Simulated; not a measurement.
Structure search: one Si candidate

These are results of an electronic-structure code, DFT PBE, scalar-relativistic, plane waves, PAW, not measurements. Cutoff 420 eV, Gaussian smearing, Γ-centred meshes. Cell and atoms relax first on a coarse mesh and then on a converged one. In between, the cell is made exact in the group found at 0.06 Å. The steps can't lower the symmetry of their start. No spin polarisation.

The guess for Si was made by a generator: 4-connected net of one element (Cmmm, No. 65). Its size is a rough estimate.

```cif
data_structure
_symmetry_space_group_name_H-M 'Cmmm'
_symmetry_Int_Tables_number 65
_cell_length_a 6.0926
_cell_length_b 12.5565
_cell_length_c 3.5999
_cell_angle_alpha 90.000
_cell_angle_beta 90.000
_cell_angle_gamma 90.000
_cell_volume 275.40
loop_
_atom_site_label
_atom_site_type_symbol
_atom_site_symmetry_multiplicity
_atom_site_Wyckoff_symbol
_atom_site_fract_x
_atom_site_fract_y
_atom_site_fract_z
_atom_site_occupancy
Si1 Si 8 p 0.31480 0.16659 0.00000 1
Si2 Si 8 q 0.31555 0.41082 0.50000 1
```

Energies count from the standard state of Si at the same level.

Problem. Where does the relaxation end?

Solution. The symmetry stays Cmmm (No. 65). The volume per atom grows by 21.8 %, from 17.2 to 21.0 Å³. The shortest distance goes from 2.19 Å (Si–Si) to 2.36 Å (Si–Si). The energy falls by about 0.26 eV/atom (the start's value is from the coarse mesh). Conventional cell: a = 6.481 Å, b = 13.411 Å, c = 3.859 Å. Si on its first site has 4 Si at 2.36–2.38 Å; around Si on its second site lie 4 Si at 2.36–2.39 Å.

```yaml
crystal:
  lattice:
    - [3.24057, -6.70530, 0.00000]
    - [3.24057, 6.70530, 0.00000]
    - [0.00000, 0.00000, 3.85931]
  atoms:
    - { symbol: Si, position: [0.14857, 0.48392, 0.00000] }
    - { symbol: Si, position: [0.85143, 0.51608, 0.00000] }
    - { symbol: Si, position: [0.51608, 0.85143, 0.00000] }
    - { symbol: Si, position: [0.48392, 0.14857, 0.00000] }
    - { symbol: Si, position: [0.90451, 0.72669, 0.50000] }
    - { symbol: Si, position: [0.09549, 0.27331, 0.50000] }
    - { symbol: Si, position: [0.27331, 0.09549, 0.50000] }
    - { symbol: Si, position: [0.72669, 0.90451, 0.50000] }
```

Problem. How does it come out in energy, and is it a metal?

Solution. The energy over the standard state is +0.060 eV/atom and the gap on the 6×6×10 mesh of the 8-atom cell is 0.53 eV.

It lies above the standard state, so it could only be metastable.

The last run used Gaussian smearing of 0.02 eV. Kohn–Sham gaps at this level usually fall short of measured ones. A later test with randomly moved atoms came back to the same energy, though modes that don't fit the test's cell weren't probed.

Wall times with 8 atoms in the input, where recorded: PBE single point, 8.3 s; PBE cell relaxation (2 runs), 43 to 93 s each. They ran on one thread of Arm Neoverse V1. Launch command: `dft run input.yaml --threads 1 --pin off --max-ram 2560MiB --backend cpu --events-out ev --progress --plain --runs-dir out`. Each time covers all that its run computed. The hosts were shared, and the program was a development build.
